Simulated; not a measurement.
# AgCl: LDA, GGA and meta-GGA on one cell, part 2 of 2

How much do pressure and electronic structure of AgCl hang on the functional? The cell is held and solved under LDA, PBEsol, r²SCAN. Some runs scale the volume too.

Several functionals; a cell built from a prototype (rocksalt type), not taken from measurement. The steps go on from the part before.

### 10 r²SCAN, LAPW

Input file input.yaml:

```yaml
crystal:
  lattice:
    - [0.0, 2.8052039935, 2.8052039935]
    - [2.8052039935, 0.0, 2.8052039935]
    - [2.8052039935, 2.8052039935, 0.0]
  atoms:
    - { symbol: Ag, position: [0.0, 0.0, 0.0] }
    - { symbol: Cl, position: [0.5, 0.5, 0.5] }
kpoints:
  mp_grid: { grid: [12, 12, 12] }
  band_path:
    path:
      - [0.0, 0.0, 0.0]
      - [0.5, 0.0, 0.5]
      - [0.625, 0.25, 0.625]
      - [0.375, 0.375, 0.75]
      - [0.0, 0.0, 0.0]
      - [0.5, 0.5, 0.5]
      - [0.5, 0.25, 0.75]
      - [0.5, 0.0, 0.5]
    npoints: 5
scf:
  occupations: { method: fermi_dirac, width: 0.08 }
hamiltonian:
  xc: r2scan
  pseudopotentials: { kind: all_electron, lapw: { basis_error: 0.0005 } }
output:
  forces: true
  stress: true
  eigenvalues: true
```

Run with:

```
dft run input.yaml --threads 1 --pin off --max-ram 2048MiB --backend cpu --events-out ev --progress --plain --runs-dir out
```

The program printed (excerpt; [...] marks lines left out):

```text
LAPW: plane waves up to 7.634 Å⁻¹, error target 5.0e-4 eV per atom; small_component_spin mean_spin; Cl in spheres of 1.263 Å, 15 of its electrons in bands, Dirac shells []; Ag in spheres of 1.542 Å, 19 of its electrons in bands, Dirac shells []
[...]
Pseudopotentials: kind: all_electron
Pseudopotential: Ag, LAPW, valence charge 19, Koelling and Harmon's equation, gaussian nucleus
Pseudopotential: Cl, LAPW, valence charge 15, Koelling and Harmon's equation, gaussian nucleus
Functional definition: r2SCAN
[...]
Crystal: 2 atoms, lattice volume = 44.149 Å³
Basis set: ecut = 222.03209446541575 eV, 331 PW (Γ), exchange–correlation at level 3
Bands: 21, of which v1, the nominal top of the filled ones, is band 17 counted from 1 (16 counted from 0)
Symmetry: 48 space group operations
Space group: Fm-3m (ITA 225), of the structure as read, at distance tolerance 3.5e-5 Å
k-points: 72 of 1728
[...]
the basis was enlarged: its passes take 2.0 MiB over the memory plan, 1 of 1 planned eigensolver slots
[...]
SCF iter   7: F=-157240.522590 eV  HF=-157240.522590 eV  |F-HF|=2.21e-8  |Δ(HF+E_count)|=   5.18e-6  Δρ=3.18e-6  dr2=1.89e-9  dr2_τ=9.07e-9  ethr=1.34e-9  ⟨swp⟩=3.0  Hψ=5042  notcnv=0
[...]
NSCF: frozen V_eff on 36 k-points
SCF converged after 7 iterations
Free energy (F): -157240.522590 eV
[...]
E sigma→0 (E₀):  -157240.522589 eV
Entropy (-TS):   -0.000002 eV (-0.001 meV/atom)
Fermi energy:    9.002513 eV
[...]
--- Forces (eV/Å), atoms counted from 1 ---
  atom   1  Ag     0.00000000    -0.00000000    -0.00000000
  atom   2  Cl     0.00000000    -0.00000000    -0.00000000
[...]
--- Stress (GPa, compression-positive) ---
       -1.610122      -0.000000       0.000000
       -0.000000      -1.610122       0.000000
        0.000000       0.000000      -1.610122
  P = ⅓ Tr σ = -1.6101 GPa (-16.101 kbar)
--- Band table (eV; the first three rows and the last of 72) ---
[... band rows left out ...]
[...]
```

Wall time 19 s (1 thread of Arm Neoverse V1, shared host).

This run gives: pressure -1.61 GPa; gap 1.48 eV, indirect from L to Γ.

### 11 r²SCAN, PAW

input.yaml: that of step 10 with these lines changed.

```diff
@@ -25,3 +25,3 @@
   xc: r2scan
-  pseudopotentials: { kind: all_electron, lapw: { basis_error: 0.0005 } }
+  pseudopotentials: { kind: paw }
 output:
@@ -30 +30,2 @@
   eigenvalues: true
+  efg: { contact_densities: true }
```

Run with:

```
dft run input.yaml --threads 1 --pin off --max-ram 2048MiB --backend cpu --events-out ev --progress --plain --runs-dir out
```

The program printed (excerpt; [...] marks lines left out):

```text
Ag: output.efg is read without spin–orbit coupling, which moves field gradients at and beside such atoms by some per cent and up to a factor of two; PAW files take it under magnetization.noncollinear and magnetization.spin_orbit
[...]
[... 1 set-up line as earlier in the session ...]
Pseudopotential: Ag, paw, valence charge 19, recommended cutoff 500 eV (meta_gga)
Pseudopotential: Cl, paw, valence charge 7, recommended cutoff 500 eV (meta_gga)
[... 1 set-up line as earlier in the session ...]
[...]
Crystal: 2 atoms, lattice volume = 44.149 Å³
Basis set: ecut = 500 eV, 1139 PW (Γ), exchange–correlation on 120×120×120 points (64 copies of the dense FFT grid, shifted against one another)
Bands: 17, of which v1, the nominal top of the filled ones, is band 13 counted from 1 (12 counted from 0)
[... 2 set-up lines as earlier in the session ...]
[...]
  atom   1  Ag    -0.00000000     0.00000000     0.00000000
  atom   2  Cl     0.00000000    -0.00000000     0.00000000
[...]
--- Stress (GPa, compression-positive) ---
       -1.619924       0.000000       0.000000
       -0.000000      -1.619924       0.000000
        0.000000       0.000000      -1.619924
  P = ⅓ Tr σ = -1.6199 GPa (-16.199 kbar)
--- PAW observables at the nuclei: V_zz in 10²¹ V/m², potentials from the cell's mean, atoms counted from 1 ---
  atom   1  Ag V_zz =    +0.000000   η = 0.0000   by run symmetry: forbidden
            electrostatic potential = -7475.032850 V   contact ρ = 947703.878869 e/Å³
  atom   2  Cl V_zz =    +0.000000   η = 0.0000   by run symmetry: forbidden
            electrostatic potential = -1776.777658 V   contact ρ = 24062.727082 e/Å³
--- Band table (eV; the first three rows and the last of 72) ---
  k-point 0: bands = ["-84.7566", "-47.4428", "-47.4428", "-47.4428", "-8.3243", "4.8941", "4.8941", "4.8941", "4.9483", "4.9483", "4.9527", "4.9527", "4.9527", "8.6900", "18.4294", "18.4294", "18.4294"]
[...]
```

Run time: 11 s. Hardware: 1 thread of Arm Neoverse V1, shared host.

In short: pressure -1.62 GPa; gap 1.48 eV, indirect from L to Γ.

### 12 Comparison

| run | pressure (GPa) | gap on the k mesh (eV) | SCF cycles, all passes |
| --- | --- | --- | --- |
| LDA, LAPW | -6.75 | 0.62 | 7 |
| LDA, PAW | -6.75 | 0.62 | 7 |
| LDA, LAPW, volume × 1.04 | -7.79 | 0.64 | 7 |
| LDA, PAW, volume × 1.04 | -7.80 | 0.64 | 7 |
| PBEsol, LAPW | -3.95 | 0.75 | 7 |
| PBEsol, PAW | -3.95 | 0.74 | 6 |
| PBEsol, LAPW, volume × 1.04 | -5.14 | 0.77 | 7 |
| PBEsol, PAW, volume × 1.04 | -5.14 | 0.76 | 6 |
| r²SCAN, LAPW | -1.61 | 1.48 | 7 |
| r²SCAN, PAW | -1.62 | 1.48 | 7 |

Highest filled and lowest empty level at the labelled points (eV from each run's valence-band top):

| point | LDA top | LDA bottom | PBEsol top | PBEsol bottom | r²SCAN top | r²SCAN bottom |
| --- | --- | --- | --- | --- | --- | --- |
| Γ | -2.17 | 0.62 | -2.19 | 0.75 | -2.26 | 1.48 |
| X | -1.86 | 2.13 | -1.83 | 2.29 | -1.79 | 3.03 |
| U | -1.01 | 3.35 | -1.00 | 3.49 | -0.98 | 4.21 |
| K | -1.01 | 3.35 | -1.00 | 3.49 | -0.98 | 4.21 |
| Γ | -2.17 | 0.62 | -2.19 | 0.75 | -2.26 | 1.48 |
| L | 0.00 | 4.04 | 0.00 | 4.12 | 0.00 | 4.82 |
| W | -1.17 | 3.92 | -1.13 | 4.04 | -1.06 | 4.73 |
| X | -1.86 | 2.13 | -1.83 | 2.29 | -1.79 | 3.03 |

### 13 What came out

What follows sums up all 2 parts.

| quantity | value |
| --- | --- |
| pressure, LDA (LAPW) | -6.75 GPa |
| pressure, PBEsol (LAPW) | -3.95 GPa |
| pressure, r²SCAN (LAPW) | -1.61 GPa |
| pressure, LDA, LAPW, volume × 1.04 | -7.79 GPa |
| pressure, PBEsol, LAPW, volume × 1.04 | -5.14 GPa |
| gap, LDA | 0.62 eV |
| gap, PBEsol | 0.75 eV |
| gap, r²SCAN | 1.48 eV |

**Reading.** At the same cell the pressure rises in the order LDA (-6.7 GPa) < PBEsol (-3.9 GPa) < r²SCAN (-1.6 GPa) (LAPW): the lower it is, the smaller the cell that the functional wants. Gaps: LDA 0.62, PBEsol 0.75, r²SCAN 1.48 eV. These are Kohn-Sham gaps; semilocal ones mostly lie below the measured gap. For LDA: A measured gap of AgCl is 3.249 eV (indirect; a printed reference work, data compilation); the calculated 0.62 eV misses it by -80.8 %. So large a miss can be the level of theory's own, or it may mean another phase, state or a wrong row. Semilocal functionals fall short of gaps. The calculation has no temperature and no excitons, and leaves out spin-orbit coupling. The other levels miss it by -77 % (PBEsol), -54 % (r²SCAN). Over the pairs set side by side here (LDA, LDA, PBEsol, PBEsol, r²SCAN), PAW stays within 0.01 GPa of LAPW.
